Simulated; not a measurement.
Theory: DFT PBE, scalar-relativistic, plane waves, PAW. Settings: cutoff 420 eV, Γ-centred meshes spaced at most about 0.3 Å⁻¹, and about 0.25 Å⁻¹ or finer for metals (2π included), Gaussian smearing. No spin polarisation.

These are static total energies at zero pressure.

**Question.** Order these relaxed structures of HfNb₃O₃ by energy, lowest first, with the energy over the lowest of them.
A.

```cif
data_structure
_symmetry_space_group_name_H-M 'P-62m'
_symmetry_Int_Tables_number 189
_cell_length_a 5.5359
_cell_length_b 5.5359
_cell_length_c 3.9915
_cell_angle_alpha 90.000
_cell_angle_beta 90.000
_cell_angle_gamma 120.000
_cell_volume 105.94
loop_
_atom_site_label
_atom_site_type_symbol
_atom_site_symmetry_multiplicity
_atom_site_Wyckoff_symbol
_atom_site_fract_x
_atom_site_fract_y
_atom_site_fract_z
_atom_site_occupancy
Hf1 Hf 1 a 0.00000 0.00000 0.00000 1
Nb1 Nb 3 g 0.55932 0.55932 0.50000 1
O1 O 3 f 0.00000 0.38705 0.00000 1
```

B.

```cif
data_structure
_symmetry_space_group_name_H-M 'Cm'
_symmetry_Int_Tables_number 8
_cell_length_a 6.7947
_cell_length_b 6.7865
_cell_length_c 5.6174
_cell_angle_alpha 90.000
_cell_angle_beta 126.651
_cell_angle_gamma 90.000
_cell_volume 207.82
loop_
_atom_site_label
_atom_site_type_symbol
_atom_site_symmetry_multiplicity
_atom_site_Wyckoff_symbol
_atom_site_fract_x
_atom_site_fract_y
_atom_site_fract_z
_atom_site_occupancy
Hf1 Hf 2 a 0.62066 0.50000 0.03733 1
Nb1 Nb 2 a 0.96068 0.50000 0.88858 1
Nb2 Nb 4 b 0.02173 0.21164 0.46724 1
O1 O 4 b 0.88492 0.20609 0.71633 1
O2 O 2 a 0.35911 0.50000 0.13485 1
```

C.

```cif
data_structure
_symmetry_space_group_name_H-M 'P-6m2'
_symmetry_Int_Tables_number 187
_cell_length_a 6.1603
_cell_length_b 6.1603
_cell_length_c 2.8700
_cell_angle_alpha 90.000
_cell_angle_beta 90.000
_cell_angle_gamma 120.000
_cell_volume 94.32
loop_
_atom_site_label
_atom_site_type_symbol
_atom_site_symmetry_multiplicity
_atom_site_Wyckoff_symbol
_atom_site_fract_x
_atom_site_fract_y
_atom_site_fract_z
_atom_site_occupancy
Hf1 Hf 1 b 0.00000 0.00000 0.50000 1
Nb1 Nb 3 j 0.48798 0.51202 0.00000 1
O1 O 3 k 0.80511 0.19489 0.50000 1
```

D.

```cif
data_structure
_symmetry_space_group_name_H-M 'P4/mmm'
_symmetry_Int_Tables_number 123
_cell_length_a 4.4421
_cell_length_b 4.4421
_cell_length_c 4.4403
_cell_angle_alpha 90.000
_cell_angle_beta 90.000
_cell_angle_gamma 90.000
_cell_volume 87.62
loop_
_atom_site_label
_atom_site_type_symbol
_atom_site_symmetry_multiplicity
_atom_site_Wyckoff_symbol
_atom_site_fract_x
_atom_site_fract_y
_atom_site_fract_z
_atom_site_occupancy
Hf1 Hf 1 a 0.00000 0.00000 0.00000 1
Nb1 Nb 2 e 0.50000 0.00000 0.50000 1
Nb2 Nb 1 c 0.50000 0.50000 0.00000 1
O1 O 2 f 0.50000 0.00000 0.00000 1
O2 O 1 d 0.50000 0.50000 0.50000 1
```

**Answer.** B (0 meV/atom), C (19 meV/atom), D (90 meV/atom), A (141 meV/atom). Forms: B Cm; C P-6m2; D P4/mmm; A P-62m. Counting O atoms around Hf and Nb (those within 1.25 times the shortest such distance or 1.15 times the sum of covalent radii; a slash parts the counts of unlike sites): B has Hf 3, Nb 3; C has Hf 3, Nb 4; D has Hf 4, Nb 4/6; A has Hf 3, Nb 2. All come from invented guesses.

For metals, differences of a few meV/atom aren't resolved. Spin–orbit coupling, which can matter for Hf, is left out. In Cm, P-6m2, P4/mmm, P-62m an odd number of electrons in the primitive cell allows no gap without spin; a larger cell or a magnetic state could open one. A magnetic state wasn't ruled out in cells without spin, among them Cm, P-6m2, P4/mmm, P-62m. Cells relaxed within their symmetry can be saddle points. Some candidate types were left out of the draw beforehand, so a known form may be missing.
